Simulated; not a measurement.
Write the native input for the program that does the following.

| Property | Result |
| --- | --- |
| Task | single point |
| Functional | PBE0 |
| Potentials or basis | built-in PAW |
| Cutoff | 420 eV (not typed: the program's choice for these potentials) |
| k mesh | 5 × 5 × 3 |
| Occupations | fermi-dirac, width 0.05 eV |
| Spin | no spin polarisation |

MgSe:

```
Mg Se
1.0
     3.05410    0.00000    0.00000
     0.00000    3.11211    0.00000
     0.00000    0.00000    4.87711
Mg Se
1 1
Cartesian
  0.0000 0.0000 0.0000
  0.0000 1.5561 2.4386
```

The cell was built by a generator and needn't be a form met in nature.

One way to write it, as run:

input

```
crystal:
  lattice:
    - [3.05410226, 0.0, 0.0]
    - [0.0, 3.1121116, 0.0]
    - [0.0, 0.0, 4.87711312]
  atoms:
    - { symbol: Mg, position: [0.0, 0.0, 0.0] }
    - { symbol: Se, position: [0.0, 0.5, 0.5] }
hamiltonian:
  xc: pbe0
  pseudopotentials: { kind: paw }
kpoints:
  mp_grid: { grid: [5, 5, 3] }
scf:
  occupations: { method: fermi_dirac, width: 0.05 }
output:
  forces: true
  stress: true
  eigenvalues: true
  write_density: true
  write_potential: true
  elf: true
  volumetric_format: npy
```

It gave:

* Pressure: -1.9 GPa
* Band gap on the k mesh: none (metal or under the smearing width)

Caveat: the k mesh is coarse (spacing up to 0.43 Å⁻¹), so the values aren't converged, least of all with exact exchange; the PAW data sets come from PBE, with cores solved anew for the run's functional, which leaves a small shift of forces and pressure; the thresholds are loose for stress.

Run time: 8.6 s on 1 × NVIDIA H100 80GB HBM3 with 2 threads of AMD EPYC 7R13 Processor (Zen 3), with other jobs on the host, peak memory 1.6 GiB.
